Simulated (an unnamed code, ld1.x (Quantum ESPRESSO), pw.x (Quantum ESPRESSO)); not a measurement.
## Equation-of-state test of one ultrasoft potential (Zr (Z = 40))

Zr (Z = 40), ultrasoft, made with ld1.x (Quantum ESPRESSO) 7.5 (PBE, scalar-relativistic). Core [Ar] 3d10, reference 4s2 4p6 4d2 5s2 5p0. Waves: 4s (bound): rcut 1.90, rcutus 2.20 bohr; 5s (bound): rcut 1.90, rcutus 2.20 bohr; 4p (bound): rcut 2.15, rcutus 2.65 bohr; 5p (bound, empty): rcut 2.15, rcutus 2.65 bohr; 4d (bound): rcut 1.85, rcutus 2.05 bohr; 4d channel at 1.2 Ry: rcut 1.85, rcutus 2.05 bohr. Local part: all-electron potential smoothed inside 2.65 bohr (lloc = -1). Core correction: a·sin(br)/r model core, default radius (core density twice the valence density). Augmentation charge: PSQ, radius 1.80 bohr.

Atomic tests: cutoffs needed: 21 Ry and 30 Ry (the cutoffs (Ry, on a coarse ladder) from which the occupation-weighted sum of valence levels, in a spherical-Bessel basis at the reference potential, stays within 10 and 1 mRy of its value at 400 Ry); ghost test: no extra level below or beside the all-electron valence levels (s, p, d, f tested) (spherical-Bessel basis up to 400 Ry, 20 bohr box); configuration tests: test run stopped at test 6 of 7 (negative rho), 2 before it not solved.

Crystal test: fcc Zr in pw.x 7.5, no spin, 13³ k-points, Fermi–Dirac smearing 0.01 Ry, cutoffs 40/320 Ry. The reference is all-electron LAPW (unnamed code) with the same functional, mesh and smearing; V0 and B0 come from Birch–Murnaghan fits to the pressures at five volumes. Errors are pseudo minus all-electron; Δ is the rms difference of the E(V) curves that follow from these fits, minima aligned, over ±6 % about the mean V0. Mesh and smearing are coarse, so the numbers serve the comparison and aren't converged zero-temperature values; the lattice is a test structure that the element need not adopt.

All-electron: a0 = 4.534 Å (V0 = 23.31 Å³/atom), B0 = 89.0 GPa.

Problem. How far does the potential miss the all-electron equation of state?

Solution. mean pressure error (GPa): +7.31. The pressure does not cross zero within the volumes sampled, so no fit is given. This is a poor potential for the solid. Atomic configuration tests: test run stopped at test 6 of 7 (negative rho), 2 before it not solved.

```csv
V (Å³/atom),P all-electron (GPa),P pseudo (GPa)
22.068,5.32,13.40
22.648,2.68,10.51
23.229,0.31,7.64
23.810,-1.83,5.03
24.390,-3.75,2.69
```

Problem. At the middle volume, how do free energy and pressure move when the wave cutoff is lowered (ecutrho held at 320 Ry)?

Solution.

| cutoff (Ry) | shift of F (meV/atom) | shift of P (GPa) |
| --- | --- | --- |
| 18 | +326.0 | -11.29 |
| 24 | +30.9 | -0.55 |
| 32 | +7.9 | -0.07 |

The run at the middle volume (84 k-points, 11 iterations) took about 15 s on one core of a shared host (Neoverse-V1, 32 threads, 247 GiB, load 41).
